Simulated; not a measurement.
# LuAsO4: a short molecular-dynamics run

Aim: set LuAsO4 (a distorted structure, 12 atoms, not relaxed) in motion for 60 steps of 1 fs at constant energy, with velocities drawn for 100 K, and see how temperature, energy and positions respond.

Method: DFT PBE, plane waves, PAW, scalar-relativistic, no spin polarisation.

## (1) Starting point

The cell holds 12 atoms (As2Lu2O8): a = 5.761 Å, b = 5.794 Å, c = 5.711 Å, α = 106.82°, β = 106.23°, γ = 115.44°.

As a file:

```
CELL_PARAMETERS angstrom
-3.43042 3.46362 3.06992
3.46410 -3.45785 3.10106
3.39457 3.42200 -3.06347
ATOMIC_POSITIONS crystal
Lu 0.87418 0.11470 0.74933
Lu 0.12069 0.86986 0.24996
As 0.62676 0.36984 0.23980
As 0.37364 0.61444 0.74118
O 0.63171 0.19977 0.42978
O 0.20054 0.26979 0.54427
O 0.27431 0.21382 0.08272
O 0.19097 0.62609 0.93206
O 0.37273 0.80507 0.56529
O 0.79790 0.35576 0.06285
O 0.74414 0.81872 0.93730
O 0.79950 0.74628 0.42639
```

## (2) The run

File input.yaml:

```yaml
crystal:
  lattice:
    - [-3.43042, 3.463625, 3.069917]
    - [3.464101, -3.457852, 3.101061]
    - [3.394571, 3.422004, -3.063475]
  atoms:
    - { symbol: Lu, position: [0.874179, 0.114696, 0.749326] }
    - { symbol: Lu, position: [0.120694, 0.869856, 0.249955] }
    - { symbol: As, position: [0.62676, 0.36984, 0.239803] }
    - { symbol: As, position: [0.373638, 0.614441, 0.741181] }
    - { symbol: O, position: [0.631713, 0.199767, 0.429775] }
    - { symbol: O, position: [0.200537, 0.269793, 0.544272] }
    - { symbol: O, position: [0.27431, 0.213823, 0.082723] }
    - { symbol: O, position: [0.190973, 0.626088, 0.93206] }
    - { symbol: O, position: [0.372728, 0.805069, 0.565294] }
    - { symbol: O, position: [0.797895, 0.355758, 0.062852] }
    - { symbol: O, position: [0.74414, 0.818722, 0.937301] }
    - { symbol: O, position: [0.799503, 0.746276, 0.426394] }
kpoints:
  mp_grid: { grid: [3, 3, 3] }
magnetization:
  spin_polarized: false
scf:
  occupations: { method: fermi_dirac, width: 0.05 }
hamiltonian:
  pseudopotentials: { kind: paw }
  xc: pbe
basis:
  ecutwfc: 420
md:
  timestep: 1.0
  n_steps: 60
  ensemble: nve
  temperature: 100.0
  initial_velocities: maxwell_boltzmann
  seed: 604056
```

Launch:

```bash
> dft run input.yaml --threads 2 --pin off --max-ram 2560MiB --backend cpu --events-out ev --progress --plain --runs-dir out
```

The program printed (excerpt; [...] marks lines left out):

```text
Warning: md: disabling space-group detection — thermal motion breaks the input geometry's symmetry, so no spatial operation reduces the k-mesh or symmetrises the density; time reversal is kept, so that k and −k are solved as one point where they differ and the mesh holds both, and exact [...]
Warning: RAYON_NUM_THREADS=2 ignored (pool sized by the plan → 2); use --threads N
[...]
Pseudopotentials: kind: paw
Pseudopotential: Lu, paw, valence charge 25, recommended cutoff 420 eV (normal), Lu.paw
Pseudopotential: As, paw, valence charge 15, recommended cutoff 420 eV (normal), As.paw
Pseudopotential: O, paw, valence charge 6, recommended cutoff 420 eV (normal), O.paw
Functional definition: PBE
[...]
Crystal: 12 atoms, lattice volume = 145.708 Å³
Basis set: ecut = 420 eV, 2871 PW (Γ), exchange–correlation on 80×80×80 points (8 copies of the dense FFT grid, shifted against one another)
Bands: 77, of which v1, the nominal top of the filled ones, is band 64 counted from 1 (63 counted from 0)
Symmetry: 1 space group operations
k-points: 14 of 27 (time reversal used)
[...]
SCF iter   1: F=—  HF=-43723.813921 eV  |F-HF|=—  |Δ(HF+E_count)|=         —  Δρ=3.28e-3  dr2=2.85e-3  ethr=1.77e-3  ⟨swp⟩=6.6  Hψ=5209  notcnv=0  defer=31
[...]
md step     0: t =     0.00 fs  T =   100.0 K  F+E_penalty+E_count = -43723.81421082 eV  E_kin = 0.142186 eV  conserved = -43723.67202482 eV  (9 SCF iters)
[...]
md step     2: t =     2.00 fs  T =   107.6 K  F+E_penalty+E_count = -43723.82526463 eV  E_kin = 0.152988 eV  conserved = -43723.67227676 eV  (8 SCF iters)
[...]
md step     3: t =     3.00 fs  T =   125.2 K  F+E_penalty+E_count = -43723.85047712 eV  E_kin = 0.177958 eV  conserved = -43723.67251929 eV  (8 SCF iters)
```

## (3) The log goes on

The log, continued (excerpt; [...] marks lines left out):

```text
md step     4: t =     4.00 fs  T =   148.5 K  F+E_penalty+E_count = -43723.88398242 eV  E_kin = 0.211196 eV  conserved = -43723.67278602 eV  (8 SCF iters)
[...]
md step    18: t =    18.00 fs  T =   227.0 K  F+E_penalty+E_count = -43723.99558217 eV  E_kin = 0.322750 eV  conserved = -43723.67283205 eV  (3 SCF iters)
[...]
md step    32: t =    32.00 fs  T =   339.4 K  F+E_penalty+E_count = -43724.15612823 eV  E_kin = 0.482557 eV  conserved = -43723.67357151 eV  (3 SCF iters)
[...]
md step    46: t =    46.00 fs  T =   211.5 K  F+E_penalty+E_count = -43723.97349996 eV  E_kin = 0.300693 eV  conserved = -43723.67280730 eV  (3 SCF iters)
[...]
md step    59: t =    59.00 fs  T =   212.2 K  F+E_penalty+E_count = -43723.97501438 eV  E_kin = 0.301734 eV  conserved = -43723.67327997 eV  (3 SCF iters)
[...]
md step    60: t =    60.00 fs  T =   186.6 K  F+E_penalty+E_count = -43723.93831054 eV  E_kin = 0.265274 eV  conserved = -43723.67303629 eV  (8 SCF iters)
SCF converged after 8 iterations
Free energy (F): -43723.938311 eV
[...]
E sigma→0 (E₀):  -43723.938311 eV
Fermi energy:    10.949559 eV
[...]
--- Forces (eV/Å), atoms counted from 1 ---
  atom   1  Lu     0.08040690     0.26934847    -0.66516728
  atom   2  Lu     0.48150336    -0.01800428    -0.74342124
  atom   3  As    -3.17483226    -0.67124889    -2.04602663
  atom   4  As    -2.32814715     0.08131044     0.87297044
  atom   5  O     -0.14659551    -0.58339060     0.72066549
  atom   6  O      0.85952098    -0.40658240     0.94975441
  atom   7  O      0.55487796     0.91205712     1.14943905
  atom   8  O      0.50505958     0.08742309    -0.92016613
[...]
--- MD trajectory: 60 steps, t = 0.0 → 60.0 fs ---
  final state: T = 186.6 K   F+E_penalty+E_count = -43723.93831054 eV   E_kin = 0.265274 eV
  conserved energy: peak-to-peak 1.556e-3 eV (1.297e-4 eV/atom) over 60.0 fs
```

Run time: 5.8 min. Hardware: 2 threads of Arm Neoverse V2, shared host; peak memory 0.56 GiB.

## (4) What the atoms did

One step in 3; energies are changes from step 0; msd is the mean square displacement from the start, the centre of mass held:

| time (fs) | T (K) | potential energy change (meV/atom) | total energy change (meV/atom) | msd O (Å²) | msd As (Å²) | msd Lu (Å²) |
| --- | --- | --- | --- | --- | --- | --- |
| 0.0 | 100 | 0.0 | 0.00 | 0.000 | 0.000 | 0.000 |
| 3.0 | 125 | -3.0 | -0.04 | 0.000 | 0.000 | 0.000 |
| 6.0 | 201 | -12.0 | -0.10 | 0.001 | 0.000 | 0.000 |
| 9.0 | 258 | -18.9 | -0.12 | 0.002 | 0.000 | 0.000 |
| 12.0 | 270 | -20.2 | -0.10 | 0.004 | 0.001 | 0.000 |
| 15.0 | 251 | -17.9 | -0.08 | 0.005 | 0.002 | 0.000 |
| 18.0 | 227 | -15.1 | -0.07 | 0.007 | 0.002 | 0.000 |
| 21.0 | 218 | -14.0 | -0.05 | 0.009 | 0.003 | 0.000 |
| 24.0 | 239 | -16.6 | -0.05 | 0.010 | 0.004 | 0.000 |
| 27.0 | 290 | -22.6 | -0.09 | 0.011 | 0.004 | 0.001 |
| 30.0 | 335 | -28.0 | -0.12 | 0.011 | 0.005 | 0.001 |
| 33.0 | 332 | -27.6 | -0.12 | 0.012 | 0.005 | 0.001 |
| 36.0 | 282 | -21.6 | -0.08 | 0.014 | 0.005 | 0.001 |
| 39.0 | 225 | -14.9 | -0.05 | 0.016 | 0.005 | 0.001 |
| 42.0 | 198 | -11.6 | -0.05 | 0.019 | 0.005 | 0.002 |
| 45.0 | 204 | -12.4 | -0.06 | 0.021 | 0.006 | 0.002 |
| 48.0 | 230 | -15.5 | -0.07 | 0.023 | 0.006 | 0.002 |
| 51.0 | 260 | -19.1 | -0.09 | 0.025 | 0.006 | 0.002 |
| 54.0 | 276 | -21.0 | -0.11 | 0.026 | 0.007 | 0.003 |
| 57.0 | 254 | -18.4 | -0.12 | 0.028 | 0.007 | 0.003 |
| 60.0 | 187 | -10.3 | -0.08 | 0.028 | 0.007 | 0.003 |

time (fs), T (K) and a bar:
```
      0.0        100 
      3.0        125 ###
      5.0        175 #########
      8.0        244 ##################
     10.0        267 #####################
     13.0        265 #####################
     16.0        242 ##################
     18.0        227 ################
     21.0        218 ###############
     23.0        228 ################
     26.0        271 #####################
     29.0        324 ############################
     31.0        340 ##############################
     34.0        319 ###########################
     37.0        261 ####################
     39.0        225 ################
     42.0        198 ############
     44.0        199 ############
     47.0        220 ###############
     50.0        251 ###################
     52.0        268 #####################
     55.0        274 ######################
     57.0        254 ###################
     60.0        187 ###########
```

## (5) Frames from the trajectory

Positions (Å) and forces (eV/Å):

```xyz
12
Lattice="-3.430 3.464 3.070 3.464 -3.458 3.101 3.395 3.422 -3.063" Properties=species:S:1:pos:R:3:forces:R:3 pbc="T T T" time_fs=8.0 T=244 dE=-0.2060
Lu   -0.058    5.189    0.745    0.112   -0.221    0.706
Lu    3.448   -1.734    2.305   -0.624    0.053    0.570
As   -0.035    1.726    2.333    1.317    0.354    0.301
As    3.365    1.697    0.782    1.329    0.466    0.870
O    -0.024    3.010    1.237    0.058    0.078    0.001
O     2.065    1.614   -0.231   -0.129    0.471   -0.982
O     0.090    0.483    1.217   -0.572   -0.744   -0.086
O     4.648    1.710   -0.320   -0.083   -0.044    0.006
O     3.417    0.441    1.897    0.072   -0.581    0.212
O    -1.343    1.736    3.390    1.065   -0.229    0.197
O     3.474    2.963    1.934   -0.506   -0.009   -0.647
O     1.301    1.648    3.484   -2.039    0.405   -1.147
12
Lattice="-3.430 3.464 3.070 3.464 -3.458 3.101 3.395 3.422 -3.063" Properties=species:S:1:pos:R:3:forces:R:3 pbc="T T T" time_fs=15.0 T=251 dE=-0.2153
Lu   -0.058    5.183    0.748   -0.205    0.009    0.547
Lu    3.446   -1.734    2.309   -0.997   -0.073    0.517
As   -0.008    1.740    2.331   -1.010   -0.383   -0.661
As    3.376    1.693    0.789   -0.872    0.218   -0.101
O    -0.030    3.050    1.231    0.065   -1.105    0.515
O     2.034    1.620   -0.277    1.605    0.477    0.308
O     0.082    0.448    1.181   -0.628    1.002    0.979
O     4.619    1.730   -0.313    0.758   -0.131   -0.486
O     3.408    0.423    1.893   -0.001   -0.176    0.100
O    -1.363    1.718    3.428    2.297   -0.122   -0.993
O     3.466    2.972    1.898   -0.517   -0.068   -0.159
O     1.252    1.661    3.469   -0.496    0.352   -0.567
12
Lattice="-3.430 3.464 3.070 3.464 -3.458 3.101 3.395 3.422 -3.063" Properties=species:S:1:pos:R:3:forces:R:3 pbc="T T T" time_fs=22.0 T=221 dE=-0.1728
Lu   -0.058    5.177    0.752   -0.078    0.179    0.335
Lu    3.442   -1.733    2.314   -0.999   -0.240    0.457
As    0.013    1.751    2.325   -2.969   -0.838   -1.991
As    3.382    1.689    0.795   -1.341   -0.255   -0.794
O    -0.033    3.061    1.238    0.085   -1.074    0.277
O     2.046    1.639   -0.316    1.676    0.327    0.681
O     0.055    0.439    1.172   -0.442    1.353    0.971
O     4.610    1.746   -0.320    0.968   -0.205   -0.500
O     3.400    0.401    1.891   -0.027    0.453   -0.060
O    -1.322    1.696    3.440    1.181    0.034   -0.992
O     3.443    2.979    1.859   -0.392    0.060    0.528
O     1.191    1.683    3.441    2.337    0.206    1.090
12
Lattice="-3.430 3.464 3.070 3.464 -3.458 3.101 3.395 3.422 -3.063" Properties=species:S:1:pos:R:3:forces:R:3 pbc="T T T" time_fs=30.0 T=335 dE=-0.3356
Lu   -0.059    5.171    0.758    0.320    0.341    0.157
Lu    3.434   -1.734    2.322   -0.442   -0.330    0.144
As    0.016    1.758    2.304   -1.349   -1.128   -0.432
As    3.381    1.684    0.795    0.060   -0.135   -1.107
O    -0.034    3.041    1.253    0.094    0.375   -0.765
O     2.114    1.672   -0.339    0.067    0.061    0.223
O     0.009    0.473    1.193   -0.063    0.078   -0.104
O     4.632    1.757   -0.342    0.314   -0.256    0.185
O     3.389    0.392    1.888    0.017    0.679   -0.001
O    -1.238    1.673    3.421   -1.213    0.163    0.053
O     3.404    2.989    1.832   -0.128   -0.008    0.915
O     1.200    1.717    3.443    2.322    0.161    0.733
12
Lattice="-3.430 3.464 3.070 3.464 -3.458 3.101 3.395 3.422 -3.063" Properties=species:S:1:pos:R:3:forces:R:3 pbc="T T T" time_fs=38.0 T=242 dE=-0.2023
Lu   -0.058    5.166    0.765    0.736    0.499   -0.076
Lu    3.424   -1.736    2.330    0.193   -0.241   -0.337
As    0.008    1.756    2.280    1.576   -0.244    2.332
As    3.380    1.678    0.788    1.637    0.750   -0.333
O    -0.031    3.032    1.241    0.119    0.929   -1.027
O     2.184    1.708   -0.354   -1.699   -0.140   -0.472
O    -0.039    0.508    1.209    0.267   -1.459   -1.244
O     4.667    1.758   -0.358   -0.368   -0.216    0.743
O     3.380    0.406    1.885    0.066    0.212    0.163
O    -1.195    1.656    3.403   -1.984    0.278    0.818
O     3.360    2.998    1.839    0.190   -0.424    0.554
O     1.288    1.757    3.469   -0.733    0.056   -1.120
12
Lattice="-3.430 3.464 3.070 3.464 -3.458 3.101 3.395 3.422 -3.063" Properties=species:S:1:pos:R:3:forces:R:3 pbc="T T T" time_fs=45.0 T=204 dE=-0.1488
Lu   -0.055    5.163    0.771    1.043    0.629   -0.296
Lu    3.416   -1.738    2.336    0.527   -0.129   -0.629
As    0.011    1.753    2.273    1.546    0.344    2.302
As    3.389    1.677    0.779    1.283    1.295    0.003
O    -0.025    3.049    1.201    0.105   -0.407   -0.004
O     2.198    1.736   -0.379   -1.577   -0.255   -0.075
O    -0.074    0.499    1.189    0.445   -0.785   -0.660
O     4.687    1.753   -0.350   -0.618   -0.120    0.754
O     3.373    0.426    1.887    0.070   -0.282    0.121
O    -1.215    1.650    3.410   -0.703    0.405    0.123
O     3.326    2.993    1.862    0.437   -0.554   -0.018
O     1.349    1.794    3.461   -2.557   -0.142   -1.622
12
Lattice="-3.430 3.464 3.070 3.464 -3.458 3.101 3.395 3.422 -3.063" Properties=species:S:1:pos:R:3:forces:R:3 pbc="T T T" time_fs=52.0 T=268 dE=-0.2404
Lu   -0.050    5.162    0.776    0.722    0.592   -0.507
Lu    3.410   -1.740    2.340    0.590   -0.066   -0.752
As    0.022    1.751    2.280    0.057   -0.025    0.796
As    3.405    1.684    0.769   -0.496    1.076    0.192
O    -0.016    3.055    1.160    0.016   -1.357    0.836
O     2.168    1.755   -0.404   -0.294   -0.369    0.780
O    -0.095    0.469    1.151    0.570    0.681    0.619
O     4.690    1.743   -0.322   -0.285   -0.006    0.137
O     3.368    0.439    1.892    0.040   -0.409   -0.148
O    -1.257    1.655    3.420    0.625    0.426   -0.642
O     3.306    2.973    1.885    0.571   -0.217   -0.395
O     1.340    1.826    3.408   -2.117   -0.325   -0.915
12
Lattice="-3.430 3.464 3.070 3.464 -3.458 3.101 3.395 3.422 -3.063" Properties=species:S:1:pos:R:3:forces:R:3 pbc="T T T" time_fs=60.0 T=187 dE=-0.1241
Lu   -0.042    5.162    0.780    0.080    0.269   -0.665
Lu    3.404   -1.743    2.343    0.482   -0.018   -0.743
As    0.033    1.748    2.293   -3.175   -0.671   -2.046
As    3.419    1.700    0.761   -2.328    0.081    0.873
O    -0.005    3.017    1.141   -0.147   -0.583    0.721
O     2.125    1.765   -0.407    0.860   -0.407    0.950
O    -0.099    0.457    1.129    0.555    0.912    1.149
O     4.686    1.733   -0.287    0.505    0.087   -0.920
O     3.365    0.440    1.891    0.011   -0.188   -0.406
O    -1.284    1.676    3.410    0.828    0.279   -0.598
O     3.303    2.944    1.899    0.551    0.549   -0.303
O     1.266    1.851    3.323    1.778   -0.310    1.989
```

## (6) Results

| quantity | value |
| --- | --- |
| length | 60 steps of 1 fs |
| temperature, first and last step | 100 and 187 K |
| temperature, second half | mean 253 K, from 187 to 340 K |
| potential energy, second half | -18 meV/atom from the start |
| largest change of the total energy | 0.13 meV/atom |
| mean square displacement, second half | O 0.020, As 0.006, Lu 0.002 Å² |

**Reading.** The temperature starts at 100 K and averages 253 K in the second half, where it ranges from 187 to 340 K; the start was no minimum (force components up to 3.5 eV/Å), and the potential energy that it sheds (18 meV/atom) turns into motion. The total energy strays from its start by at most 0.13 meV/atom, 0.5 % of the mean kinetic energy, which is good for a step of 1 fs. The farthest move is 0.25 Å, against a mean nearest distance of 1.7 Å at the start: no atom has changed site so far. 60 fs on 12 atoms is far too short and small for converged averages. The k-mesh is coarse.
